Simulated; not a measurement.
**Eu (sc type): a single-point run**

Aim: a sound single-point run of Eu (sc type).

Program: an electronic-structure code. Level of theory: DFT, PBE, PAW with the program's default frozen-core files, fully relativistic files with spin-orbit coupling. These are calculated values, not measurements.

1 further run of the same task is left out (set aside as unsound or not needed).

## 1. The structure to begin with

The structure is cubic, space group Pm-3m (No. 221). The conventional cell has a = 3.493 Å, b = 3.493 Å, c = 3.493 Å, α = 90.00°, β = 90.00°, γ = 90.00°. Eu (site symmetry m-3m) is surrounded by 6 Eu at 3.49 Å.

As a file:

```
CELL_PARAMETERS angstrom
3.49298 0.00000 0.00000
0.00000 3.49298 0.00000
0.00000 0.00000 3.49298
ATOMIC_POSITIONS crystal
Eu 0.00000 0.00000 0.00000
```

## 2. Input and run

input.yaml reads:

```yaml
crystal:
  lattice:
    - [3.4929783778, 0.0, 0.0]
    - [0.0, 3.4929783778, 0.0]
    - [0.0, 0.0, 3.4929783778]
  atoms:
    - { symbol: Eu, position: [0.0, 0.0, 0.0], spin: 7.0 }
magnetization:
  noncollinear: true
  spin_orbit: true
kpoints:
  mp_grid: { grid: [11, 11, 11] }
  band_path:
    path:
      - [0.0, 0.0, 0.0]
      - [0.0, 0.5, 0.0]
      - [0.5, 0.5, 0.0]
      - [0.0, 0.0, 0.0]
      - [0.5, 0.5, 0.5]
      - [0.0, 0.5, 0.0]
      - [0.5, 0.5, 0.5]
      - [0.5, 0.5, 0.0]
    npoints: 5
scf:
  occupations: { method: gaussian, width: 2.0 }
  max_iter: 60
hamiltonian:
  xc: pbe
  pseudopotentials: { kind: paw_fr }
output:
  forces: true
  stress: true
  eigenvalues: true
  efg: { contact_densities: true }
```

The run is started by

```console
$ dft run input.yaml --threads 1 --pin off --max-ram 3072MiB --backend cpu --events-out ev --progress --plain --runs-dir out
```

Q: Will this input give a usable result? If not, why, and what should change?

The program finished normally, with warnings (stress scf threshold loose). Its log warns: «output.stress: scf.convergence.dr2_threshold = 1e-7 eV (the SCF's general default) is looser than the 1e-10 eV advised for a printed stress (1e-10 eV for each atom of the ...»

Look at the input: scf.occupations.method is gaussian; scf.occupations.width is 2.0. A smearing of this width stands for electrons at many thousands of kelvin; it empties bonding states and fills antibonding ones.

The test: set scf.occupations.method to fermi_dirac and scf.occupations.width to 0.05.

Cost: of two timed runs behind this, the shorter took 1.8 min of wall time and the longer 2.8 min, on one thread of Arm Neoverse V2. The hosts were shared, and the program was a development build.
